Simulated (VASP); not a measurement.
## A VASP 6.6.1 single-point calculation on AlAs

INCAR

```
LCHARG = .FALSE.
LREAL = .FALSE.
EDIFF = 1E-7
ISMEAR = -1
NBANDS = 11
ENCUT = 520
SIGMA = 0.02
ALGO = Eigenval
GGA = PE
LWAVE = .FALSE.
LASPH = .TRUE.
NSW = 0
IBRION = -1
ISIF = 2
PREC = Accurate
NELM = 80
```

KPOINTS

```
KPOINTS created by Atomic Simulation Environment
0
Gamma
8 8 8
0 0 0
```

POSCAR

```
Al As
 1.0000000000000000
    -0.0141946232000000    2.8389246377999999    2.8389246377999999
     2.8389246377999999   -0.0141946232000000    2.8389246377999999
     2.8247300146000001    2.8247300146000001    0.0000000000000000
 Al  As
   1   1
Cartesian
  0.0000000000000000  0.0000000000000000 -0.0040259828692678
  1.4123650073000003  1.4123650073000000  1.4234883017692672
```

The recommended PBE PAW datasets give the neutral cell 8 valence electrons.

Command

```
mpirun -np 1 vasp_std
```

OSZICAR

```
N       E                     dE             d eps       ncg     rms          rms(c)
EIG:   1     0.482589910164E+03    0.48259E+03    0.00000E+00     0   0.000E+00
EIG:   2     0.482589910164E+03    0.46612E-11    0.00000E+00     0   0.000E+00
EIG:   3     0.482589910164E+03    0.23874E-11    0.00000E+00     0   0.000E+00
EIG:   4     0.482589910164E+03   -0.53433E-11    0.00000E+00     0   0.000E+00
EIG:   5     0.482589910164E+03    0.11937E-10    0.00000E+00     0   0.000E+00    0.234E+03
EIG:   6     0.490982490111E+03    0.83926E+01    0.00000E+00     0   0.000E+00    0.140E+03
EIG:   7     0.497987411177E+03    0.70049E+01    0.00000E+00     0   0.000E+00    0.128E+00
EIG:   8     0.498138076110E+03    0.15066E+00    0.00000E+00     0   0.000E+00    0.855E-01
EIG:   9     0.498261431752E+03    0.12336E+00    0.00000E+00     0   0.000E+00    0.361E-02
EIG:  10     0.498261497600E+03    0.65848E-04    0.00000E+00     0   0.000E+00    0.105E-02
EIG:  11     0.498261506101E+03    0.85011E-05    0.00000E+00     0   0.000E+00    0.183E-03
EIG:  12     0.498261506168E+03    0.67055E-07    0.00000E+00     0   0.000E+00
   1 F= 0.49826151E+03 E0= 0.49826220E+03  d E =-.139262E-02
```

Standard output (part)

```
POSCAR found type information on POSCAR AlAs
 POSCAR found :  2 types and       2 ions
 LDA part: xc-table for (Slater+PW92), standard interpolation
 POSCAR, INCAR and KPOINTS ok, starting setup
 WAVECAR not read
 entering main loop
|     Your highest band is occupied at some k-points! Unless you are          |
|     performing a calculation for an insulator or semiconductor, without     |
|     unoccupied bands, you have included TOO FEW BANDS!! Please increase     |
|     the parameter NBANDS in file INCAR to ensure that the highest band      |
|     is unoccupied at all k-points. It is always recommended to include      |
|     a few unoccupied bands to accelerate the convergence of                 |
|     molecular-dynamics runs (even for insulators or semiconductors),        |
|     since the presence of unoccupied bands improves wavefunction            |
|     prediction and helps to suppress 'band-crossings'.                      |
```

From OUTCAR

```
k-points           NKPTS =     95   k-points in BZ     NKDIM =     95   number of bands    NBANDS=     11

   NELECT =       8.0000    total number of electrons

   dimension x,y,z NGX =    30 NGY =   30 NGZ =   30
   dimension x,y,z NGXF=    60 NGYF=   60 NGZF=   60

  energy-cutoff  :      520.00
  volume of cell :       45.76
      direct lattice vectors                 reciprocal lattice vectors
    -0.014194623  2.838924638  2.838924638    -0.175246793  0.175246793  0.176123027
     2.838924638 -0.014194623  2.838924638     0.175246793 -0.175246793  0.176123027
     2.824730015  2.824730015  0.000000000     0.177008067  0.177008067 -0.176123027

 k-points in reciprocal lattice and weights: KPOINTS created by Atomic Simulation Env
   0.00000000  0.00000000  0.00000000       0.002
   0.12500000 -0.00000000  0.00000000       0.008
   0.25000000 -0.00000000  0.00000000       0.008
   0.37500000 -0.00000000  0.00000000       0.008
   0.50000000 -0.00000000  0.00000000       0.004
   0.12500000  0.12500000  0.00000000       0.004
   0.25000000  0.12500000  0.00000000       0.008
   0.37500000  0.12500000  0.00000000       0.008
   ...

 E-fermi :  22.9788

 k-point     1 :       0.0000    0.0000    0.0000
  band No.  band energies     occupation
      1      -5.0894      2.00000
      2      36.7604      2.00000
      3      38.2579      2.00000
      4      43.4991      2.00000
      5      46.1861      2.00000
      6      52.7898      2.00000
      7      66.3455      2.00000
      8      70.9269      2.00000
      9      83.6374      2.00000
     10      89.7145      2.00000
     11     107.6748      2.00000

 k-point     2 :       0.1250   -0.0000    0.0000
  band No.  band energies     occupation
      1      -5.0920      2.00000
      2      33.6747      2.00000
      3      38.8976      2.00000
      4      50.3714      2.00000
      5      52.3270      2.00000
      6      61.8468      2.00000
      7      72.5751      2.00000
      8      83.4108      2.00000
      9      89.2224      2.00000
     10      97.2799      2.00000
     11     112.6862      2.00000

 k-point     3 :       0.2500   -0.0000    0.0000
  band No.  band energies     occupation
      1      -4.2504      2.00000
      2      24.0377      2.00000
      3      38.3381      2.00000
      4      43.5591      0.00000
      5      50.6395      0.00000
      6      62.5065      2.00000
      7      64.3779      2.00000
      8      68.6792      2.00000
      9      76.1720      2.00000
     10      89.6819      2.00000
     11      94.8347      2.00000

 k-point     4 :       0.3750   -0.0000    0.0000
  band No.  band energies     occupation
      1      -0.2097      2.00000
      2      21.7711      0.00000
      3      40.7961      2.00000
      4      48.2705      0.00000
      5      53.9475      2.00000
      6      62.8528      0.00000
      7      81.4414      0.00000
      8      84.0048      2.00000
      9      93.1624      0.00000
     10      98.9250      0.00000
     11     107.2973      2.00000

 k-point     5 :       0.5000   -0.0000    0.0000
  band No.  band energies     occupation
      1       2.7855      2.00000
      2       9.5643      0.00000
      3      38.5123      0.00000
      4      46.6516      0.00000
      5      60.3823      0.00000
      6      70.7166      2.00000
      7      76.7117      0.00000
      8      84.4573      2.00000
      9      93.4755      0.00000
     10     104.3634      0.00000
     11     128.0481      0.00000

 ...

  Total      296.3934664    296.3934664    298.1369702     -0.0738794     -0.0000000     -0.0000000
  in kB    10377.6370756  10377.6370756  10438.6824479     -2.5867443     -0.0000000     -0.0000000
  external PRESSURE =   10397.9855331 kB  Pullay stress =       0.0000000 kB

 POSITION                                       TOTAL-FORCE (eV/Angst)
 -----------------------------------------------------------------------------------
      2.82473      2.82473      5.67382         0.000000      0.000000     -0.897837
      1.41237      1.41237      1.42349         0.000000      0.000000      0.897837
 -----------------------------------------------------------------------------------
    total drift:                                0.000000      0.000000     -1.548605

  FREE ENERGIE OF THE ION-ELECTRON SYSTEM (eV)
  ---------------------------------------------------
  free  energy   TOTEN  =       498.2615061684 eV

  energy  without entropy=      498.2628987857  energy(sigma->0) =      498.26220248
```

It converged. Results: gap between bands v and c on the k mesh -13.07 eV (bands overlap: a metal); least direct gap on the k mesh 0.89 eV; pressure 1039.8 GPa; largest force 0.90 eV/Å. Band v is the last that the valence electrons fill when counted band by band, and c is the next.

These settings aren't sound, so the numbers aren't properties of the crystal.

The fault: no self-consistency without orbitals.

On sound settings PBE gives a gap of 1.40 eV on its mesh and a pressure of 2.1 GPa for the intended cell. This run's energy (σ→0) differs from it by 253821 meV an atom.

The run took about 8.1 s on one core of a shared host (Intel Xeon Platinum 8488C) and held 0.19 GiB at most.
